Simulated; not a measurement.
input.yaml

```yaml
crystal:
  lattice:
    - [4.3319771579, 0.0, 0.0]
    - [-2.1659885789, 3.7516022674, 0.0]
    - [0.0, 0.0, 2.7327605312]
  atoms:
    - { symbol: Ru, position: [0.0, 0.0, 0.0] }
    - { symbol: Ru, position: [0.3333333333, 0.6666666667, 0.5] }
    - { symbol: Ru, position: [0.6666666667, 0.3333333333, 0.5] }
hamiltonian:
  xc: blyp
  pseudopotentials:
    kind: paw
    paw:
      Ru: "pseudopotentials/Ru.paw"
basis:
  ecutwfc: 420
  fft_grid_basis: typed
kpoints:
  mp_grid: { grid: [11, 11, 15], shift: [0, 0, 0] }
magnetization:
  spin_polarized: false
scf:
  occupations: { method: fermi_dirac, width: 0.1 }
output:
  write_density: true
  write_potential: true
  elf: true
  volumetric_format: npy
```

and its output:

```
Engine: dft, x86_64-unknown-linux-gnu
Pseudopotentials: kind: paw
Pseudopotential: Ru, paw, valence charge 16, recommended cutoff 420 eV (normal) 
Functional definition: BLYP
  parameter beta = 0.0042
  parameter a = 0.04918
  parameter b = 0.132
  parameter c = 0.2533
  parameter d = 0.349
  exchange = b88_x(beta = beta)
  correlation = lyp_c(a = a, b = b, c = c, d = d)
Crystal: 3 atoms, lattice volume = 44.412 Å³
Basis set: ecut = 420 eV, 915 PW (Γ), exchange–correlation on 60×60×40 points (8 copies of the dense FFT grid, shifted against one another)
Bands: 29, of which v1, the nominal top of the filled ones, is band 24 counted from 1 (23 counted from 0)
Symmetry: 24 space group operations
Space group: P6/mmm (ITA 191), of the structure as read, at distance tolerance 3.5e-5 Å
k-points: 128 of 1815
Non-local potential: Ru, projectors of the file, l = 0: 3, l = 1: 2, l = 2: 2, l = 3: 1
PAW form: soft (Blöchl's): semilocal exchange-correlation on the pseudo side does not see the compensation charge
PAW frozen core: Ru, regenerated for the run's functional, and the local potential with it (the file was generated under x = pbe(κ = 0.804, μ = 0.2195149727645171), c = pbe(β = 0.06672455060314922))
PAW one-centre angular grid: Ru, 590 points (default); XC on 64 Gauss nodes
Initial density: superposition of atomic densities (neutral atoms: chi_scale 0, normalization atom), corrected by the library's trained network
Initial wavefunctions: pseudopotential atomic-orbital guess
Functional: x = b88, c = lyp
SCF iter   1: F=—  HF=-17676.735848 eV  |F-HF|=—  |Δ(HF+E_count)|=         —  Δρ=1.65e-2  dr2=1.07e-1  ethr=1.77e-3  ⟨swp⟩=4.6  Hψ=12709  notcnv=0
SCF iter   2: F=—  HF=-17676.719719 eV  |F-HF|=—  |Δ(HF+E_count)|=   1.61e-2  Δρ=8.67e-3  dr2=3.15e-2  ethr=2.23e-4  ⟨swp⟩=1.4  Hψ=4862  notcnv=0
SCF iter   3: F=—  HF=-17676.715609 eV  |F-HF|=—  |Δ(HF+E_count)|=   4.11e-3  Δρ=1.03e-3  dr2=3.30e-4  ethr=6.57e-5  ⟨swp⟩=2.0  Hψ=5288  notcnv=0
SCF iter   4: F=—  HF=-17676.715696 eV  |F-HF|=—  |Δ(HF+E_count)|=   8.64e-5  Δρ=2.00e-4  dr2=1.26e-5  ethr=6.87e-7  ⟨swp⟩=2.4  Hψ=6290  notcnv=0
SCF iter   5: F=—  HF=-17676.715697 eV  |F-HF|=—  |Δ(HF+E_count)|=   1.12e-6  Δρ=4.30e-5  dr2=2.12e-7  ethr=2.64e-8  ⟨swp⟩=2.4  Hψ=6794  notcnv=0
SCF iter   6: F=-17676.715697 eV  HF=-17676.715697 eV  |F-HF|=2.99e-8  |Δ(HF+E_count)|=   3.16e-7  Δρ=1.44e-5  dr2=6.23e-8  ethr=2.08e-10  ⟨swp⟩=4.0  Hψ=10591  notcnv=0
SCF 1 converged in 6 iterations: F = -17676.715697 eV  dr2 = 6.23e-8
SCF converged after 6 iterations
Free energy (F): -17676.715697 eV
Harris-Foulkes:  -17676.715697 eV  (|F-HF|=2.99e-8)
Internal energy: -17676.584508 eV  (E = F + TS)
E sigma→0 (E₀):  -17676.650102 eV
Entropy (-TS):   -0.131190 eV (-43.730 meV/atom)
Fermi energy:    21.804667 eV
--- Per-component energies (eV) ---
  E_band       = -234.923007
  E_kinetic    = 1540.565240
  E_local      = -4084.938445  (includes V_loc(G=0)·N_el)
  E_nonlocal   = 1031.328962
  E_hartree    = 1321.111622
  E_xc         = -559.772759
  E_vxc        = -701.389881  (∫ρ·V_xc dr)
  E_paw        = -10434.768869  (= ΣΔE_a)
  E_vpaw       = -662.727711  (= ΣTr[D̂ρ^β])
  E_aug_tail   = -0.000608  (compensation charges beyond the density's cutoff)
  E_ewald      = -6490.376876
  E_core_change = 0.267224  (= ΣΔE_core)
  E_smearing   = -0.131190  (= −TS)
  E_closure    = -0.000000  (closes the sum)
  Σ components = -17676.715697   (vs F -17676.715697, Δ=0.00e0)
--- Band table (eV; the first three rows and the last of 128) ---
  k-point 0: bands = ["-51.2991", "-51.0827", "-51.0582", "-21.5673", "-21.5673", "-21.1893", "-21.1893", "-20.9891", "-20.7830", "-20.7445", "-20.7278", "-20.7278", "14.3707", "16.3613", "18.7146", "18.7146", "18.7644", "18.7644", "18.7661", "19.2726", "19.8634", "19.8634", "20.4574", "20.4574", "20.5683", "20.5683", "23.2748", "23.2748", "30.8650"]
  k-point 1: bands = ["-51.2964", "-51.0807", "-51.0568", "-21.5650", "-21.5650", "-21.1832", "-21.1832", "-21.0081", "-20.8022", "-20.7668", "-20.7303", "-20.7303", "14.4862", "16.4755", "18.5705", "18.5705", "18.6546", "18.6546", "18.9286", "19.3860", "19.7418", "19.7418", "20.5936", "20.5936", "20.6922", "20.6922", "23.2212", "23.2212", "30.9646"]
  k-point 2: bands = ["-51.2890", "-51.0753", "-51.0528", "-21.5582", "-21.5582", "-21.1655", "-21.1655", "-21.0617", "-20.8560", "-20.8297", "-20.7376", "-20.7376", "14.8175", "16.8010", "18.1865", "18.1865", "18.3742", "18.3742", "19.4051", "19.6450", "19.6450", "19.7281", "20.6252", "20.6252", "21.0908", "21.0908", "23.0970", "23.0970", "31.1540"]
  k-point 127: bands = ["-51.1489", "-51.1284", "-51.0271", "-21.6857", "-21.3880", "-21.3481", "-21.2384", "-21.1375", "-21.1277", "-20.9556", "-20.9351", "-20.7393", "16.1162", "17.3453", "17.4151", "17.9410", "17.9966", "18.2914", "18.7753", "19.3674", "19.9657", "20.0140", "21.2088", "22.7361", "23.3236", "23.3539", "23.5443", "24.7686", "26.7734"]
```

Command:

```sh
dft run input.yaml --threads 2 --pin off --max-ram 5120MiB --backend cpu --events-out ev --progress --plain --runs-dir out
```

On 2 threads of Intel(R) Xeon(R) Platinum 8488C (Sapphire Rapids) (shared host) this took about 3.8 s of wall time and 6.9 s of CPU time.
